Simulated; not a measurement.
# Relaxing GaPt3

Theory: DFT PBE, scalar-relativistic, plane waves, PAW. Cutoff 420 eV, Γ-centred k mesh, Gaussian smearing, no spin polarisation in the final step.

GaPt3 was placed on the A15 structure type (Pm-3n, No. 223), with Ga in place of Si, Pt in place of Cr, at a guessed volume.

```
CELL_PARAMETERS angstrom
4.96425 0.00000 0.00000
0.00000 4.96425 0.00000
0.00000 0.00000 4.96425
ATOMIC_POSITIONS crystal
Ga 0.00000 0.00000 0.00000
Ga 0.50000 0.50000 0.50000
Pt 0.00000 0.50000 0.25000
Pt 0.00000 0.50000 0.75000
Pt 0.25000 0.00000 0.50000
Pt 0.75000 0.00000 0.50000
Pt 0.50000 0.75000 0.00000
Pt 0.50000 0.25000 0.00000
```

Cell and atoms relax at zero pressure; the relaxation can't lower the symmetry of the start. After a coarse first stage the cell is made exact in the group found at 0.06 Å.

Formation energies are uncorrected and refer to the elements' standard structures at the same level.

(1) Describe the relaxed structure.

(2) What are its volume, energy, density and gap?

## Answers

(1) It keeps Pm-3n (No. 223). The result has the A15 structure. Conventional cell: a = 5.052 Å. Around Ga lie 12 Pt at 2.82 Å; Pt has 2 Pt at 2.53 Å, 4 Ga at 2.82 Å and 8 Pt at 3.09 Å.

Space group Pm-3n (No. 223). a = 5.052 Å, b = 5.052 Å, c = 5.052 Å, α = 90.00°, β = 90.00°, γ = 90.00°
| atom | site | symmetry | x | y | z |
| --- | --- | --- | --- | --- | --- |
| Ga | 2a | m-3. | 0.0000 | 0.0000 | 0.0000 |
| Pt | 6c | -4m.2 | 0.0000 | 0.5000 | 0.2500 |

(2) The volume per atom is 16.12 Å³, the density is 16.87 g/cm³ and the energy over the elements is 0.01 eV/atom. The gap on the 8×8×8 mesh is 0 eV (a metal).

The final run used a 8×8×8 mesh on its 8-atom cell and 0.10 eV smearing. The k mesh leaves about 4 meV/atom of noise in metals. Spin–orbit coupling is left out. A structure relaxed within its symmetry needn't be a true minimum. The steps took of the order of 70 core-seconds in all.

Cost: 3 runs of about 1.1 core-minutes in all, on Intel Xeon 6975P-C (Granite Rapids) (shared hosts).